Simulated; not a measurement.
A field-response calculation (clamped ions) of SnGe3O8 on the sites of the rutile structure (relaxed group Cmmm) with a PAW code, at the level r2SCAN. Cell and atoms come from a relaxation with r2SCAN.

```yaml
crystal:
  lattice:
    - [3.2036564914, -3.1564939086, 0.0]
    - [3.2036564914, 3.1564939086, 0.0]
    - [0.0, 0.0, 5.9199021286]
  atoms:
    - { symbol: Ge, position: [0.5, 0.5, 0.0] }
    - { symbol: Ge, position: [0.0, 0.0, 0.7568604777] }
    - { symbol: O, position: [0.1947034501, 0.1947034501, 0.0] }
    - { symbol: O, position: [0.8052965499, 0.8052965499, 0.0] }
    - { symbol: O, position: [0.7002608374, 0.2997391626, 0.7663546454] }
    - { symbol: O, position: [0.2997391626, 0.7002608374, 0.7663546454] }
    - { symbol: Sn, position: [0.5, 0.5, 0.5] }
    - { symbol: Ge, position: [0.0, 0.0, 0.2431395223] }
    - { symbol: O, position: [0.1817435596, 0.1817435596, 0.5] }
    - { symbol: O, position: [0.8182564404, 0.8182564404, 0.5] }
    - { symbol: O, position: [0.7002608374, 0.2997391626, 0.2336453546] }
    - { symbol: O, position: [0.2997391626, 0.7002608374, 0.2336453546] }
kpoints:
  mp_grid: { grid: [6, 6, 4] }
hamiltonian:
  xc: r2scan
scf:
  occupations: { method: fixed }
dielectric: {}
```

Some lines of the output have been replaced by numbered gaps.
```
Functional definition: r2SCAN
Crystal: 12 atoms, lattice volume = 119.728 Å³
[1]
[2]
Symmetry: 8 space group operations
k-points: 76 of 144 (irreducible under 1 space group operation, time reversal used)
Free energy (F): -23496.738548 eV
Fermi energy:    9.710764 eV
--- Per-component energies (eV) ---
  E_band       = -428.100510
  E_kinetic    = 1947.861797
  E_local      = -9752.171710
  E_nonlocal   = 1635.551832
  E_hartree    = 4259.578681
  E_xc         = -1163.985900
  E_vxc        = -1146.321982
  E_paw        = -11583.464023
  E_vpaw       = -1702.725651
  E_vtau       = 70.539632
  E_ewald      = -8837.339909
  E_core_change = -2.777505
--- Dielectric response (ions clamped): 3 representative field directions + reference, inside a basis on a mesh of 144 k-points ---
  ε∞ (high-frequency dielectric tensor):
[3]
  Born effective charges Z* (e; rows j = field, columns β = displacement):
    site 0:
[4]
    site 1:
[5]
    site 2:
[6]
    site 3:
[7]
    site 4:
[8]
    site 5:
[9]
    site 6:
[10]
    site 7:
[11]
    site 8:
[12]
    site 9:
[13]
    site 10:
[14]
    site 11:
[15]
  ε∞ is read to err by 1.6e-2, Z* by 2.6e-2 e
```

Q: What stood in the gaps? They hold ε∞ (with the ionic part, where printed), the Born charges, the band count, cutoff and plane waves at Γ.

A:
```
[1]
Basis set: ecut = 500 eV, 3065 PW (Γ)
[2]
Bands: 64, of which v1, the nominal top of the filled ones, is band 52 counted from 1 (51 counted from 0)
[3]
        3.988972     0.000000     0.000000
        0.000000     3.961941     0.000000
        0.000000     0.000000     4.310097
[4]
         4.76331    0.00000    0.00000
         0.00000    3.75977    0.00000
         0.00000    0.00000    4.34903
[5]
         3.52550    0.00000    0.00000
         0.00000    4.68178    0.00000
         0.00000    0.00000    4.54035
[6]
        -2.83085    0.00000    0.00000
         0.00000   -1.32961    0.00000
         0.00000    0.00000   -2.21249
[7]
        -2.83085    0.00000    0.00000
         0.00000   -1.32961    0.00000
         0.00000    0.00000   -2.21249
[8]
        -1.35292    0.00000    0.00000
         0.00000   -2.85059   -0.11467
         0.00000   -0.08257   -2.18667
[9]
        -1.35292    0.00000    0.00000
         0.00000   -2.85059    0.11467
         0.00000    0.08257   -2.18667
[10]
         4.54033    0.00000    0.00000
         0.00000    3.72015    0.00000
         0.00000    0.00000    4.45396
[11]
         3.52550    0.00000    0.00000
         0.00000    4.68178    0.00000
         0.00000    0.00000    4.54035
[12]
        -2.64064    0.00000    0.00000
         0.00000   -1.39095    0.00000
         0.00000    0.00000   -2.35601
[13]
        -2.64064    0.00000    0.00000
         0.00000   -1.39095    0.00000
         0.00000    0.00000   -2.35601
[14]
        -1.35292    0.00000    0.00000
         0.00000   -2.85059    0.11467
         0.00000    0.08257   -2.18667
[15]
        -1.35292    0.00000    0.00000
         0.00000   -2.85059   -0.11467
         0.00000   -0.08257   -2.18667
```

The clamped-ion dielectric constant comes out as 3.99, 3.96 and 4.31 along x, y and z. Born charges, averaged over directions: Ge +4.25 to +4.29, O -2.13, Sn +4.24 e. The program notes that the ground state's band table doesn't vouch for all the bands that the response reads.

Wall time 2.5 min on 1 × NVIDIA H100 80GB HBM3 with 2 threads of AMD EPYC 7R13 Processor (Zen 3), on a shared host, load about 0.7 per core; peak host memory 4.3 GiB.

The cell comes from a prototype generator: it can be a known phase or a hypothetical one. Spin polarisation is off.

Spin-orbit coupling is left out, which matters wherever the heavy atoms make up the band edges.
